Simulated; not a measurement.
Input of a run:

The input input:

```
crystal:
  lattice:
    - [0.0, 2.84863476, 2.84863476]
    - [2.84863476, 0.0, 2.84863476]
    - [2.84863476, 2.84863476, 0.0]
  atoms:
    - { symbol: Al, position: [0.5, 0.5, 0.5] }
    - { symbol: Cl, position: [0.0, 0.0, 0.0] }
hamiltonian:
  xc: { exchange: pbe, correlation: pbe, exx: { coeff: 0.1, omega: 0.2 } }
  pseudopotentials: { kind: paw }
kpoints:
  mp_grid: { grid: [4, 4, 4] }
scf:
  occupations: { method: fermi_dirac, width: 0.05 }
output:
  forces: true
  stress: true
  eigenvalues: true
```

(1) Estimate the band gap on the k mesh.

(2) Predict the pressure.

Results:

(1) 0.41 eV, direct.

(2) 4.5 GPa.

Caveat: the k mesh is coarse (spacing up to 0.48 Å⁻¹), so the values aren't converged, least of all with exact exchange; the PAW data sets come from PBE, with cores solved anew for the run's functional, which leaves a small shift of forces and pressure; the thresholds are loose for stress.

Timing: a run of the calculation behind this (2 atoms in its input) took 2.1 s on 2 threads of AMD EPYC 9R45 (Zen 5), with a peak memory of 0.55 GiB. The host was shared, so the time is rough. The program was a development build.
